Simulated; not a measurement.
The guess for CaNdAu3 was made by a generator: species swapped into a database cell of CsEuCl3 (P4mm, No. 99), with Nd on the Cs sites, Ca on the Eu sites and Au on the Cl sites. The dimensions are guesses.

```yaml
crystal:
  lattice:
    - [4.88560, 0.00000, 0.00000]
    - [0.00000, 4.88560, 0.00000]
    - [0.00000, 0.00000, 4.91271]
  atoms:
    - { symbol: Ca, position: [0.50000, 0.50000, 0.51200] }
    - { symbol: Nd, position: [0.00000, 0.00000, 0.00000] }
    - { symbol: Au, position: [0.50000, 0.50000, 0.97400] }
    - { symbol: Au, position: [0.00000, 0.50000, 0.50000] }
    - { symbol: Au, position: [0.50000, 0.00000, 0.50000] }
```

Theory: DFT PBE, scalar-relativistic, plane waves, PAW, and for the lanthanide a 4f-in-core norm-conserving potential. Cutoff 660 eV, Gaussian smearing, Γ-centred meshes. Cell and atoms relax first on a coarse mesh, the cell is then made exact in the group found at 0.06 to 0.08 Å, and last on a converged mesh; the steps can't lower the symmetry of their start. No spin polarisation.

A guess keeps its type if space group and coordination stay and the shape of the cell changes little (axis ratios within about 15 %, angles within 6°); the volume may change.

Task: Does it keep its structure type, or change into something else?

Result: It doesn't keep its type. The symmetry stays P4mm (No. 99). The volume per atom grows by 15.6 %, from 23.5 to 27.1 Å³. The shortest distance goes from 2.27 Å (Ca–Au) to 2.97 Å (Ca–Au). The ratio c/a of the conventional cell changes by a factor of 1.67. Counting neighbours within 15 % of an atom's shortest distance, the start has Au 1/2, Ca 5, Nd 12 and the end Au 9/10, Ca 5, Nd 8. In detail, at the end around Ca lie 5 Au at 2.97–3.02 Å; Nd has 8 Au at 3.06–3.10 Å, 4 Ca at 4.23 Å and 4 Nd at 4.32 Å; Au on a site of symmetry 4mm is surrounded by 1 Ca at 2.97 Å, 4 Nd at 3.06 Å and 4 Au at 3.07 Å; 1 more site not described.

```cif
data_structure
_symmetry_space_group_name_H-M 'P4mm'
_symmetry_Int_Tables_number 99
_cell_length_a 4.3205
_cell_length_b 4.3205
_cell_length_c 7.2636
_cell_angle_alpha 90.000
_cell_angle_beta 90.000
_cell_angle_gamma 90.000
_cell_volume 135.59
loop_
_atom_site_label
_atom_site_type_symbol
_atom_site_symmetry_multiplicity
_atom_site_Wyckoff_symbol
_atom_site_fract_x
_atom_site_fract_y
_atom_site_fract_z
_atom_site_occupancy
Ca1 Ca 1 b 0.50000 0.50000 0.65131 1
Nd1 Nd 1 a 0.00000 0.00000 0.05467 1
Au1 Au 1 b 0.50000 0.50000 0.06006 1
Au2 Au 2 c 0.00000 0.50000 0.35998 1
```

The last run used an 8×8×6 mesh (in the run's order of axes) for its 5-atom cell and Gaussian smearing of 0.10 eV. Spin–orbit coupling, which can matter for Au, is left out. A structure relaxed within its symmetry needn't be a true minimum. Another cell of the same search, in P6_3/mmc, lies 136 meV/atom lower, so this cell isn't the stable form at this level.

The lanthanide is trivalent by construction, without f bands, f moments or other valences.

In counts of neighbours, a slash parts the counts of unlike sites.

Cost: 3 of the runs behind this (PBE cell relaxation; inputs of 5 to 10 atoms) took 64 s to 4.7 min of wall time each, on one thread of Intel Xeon 6975P-C (Granite Rapids). Launch command: `dft run input.yaml --threads 1 --pin off --max-ram 2816MiB --backend cpu --events-out ev --progress --plain --runs-dir out`. The hosts were shared with other jobs. The program was a development build.
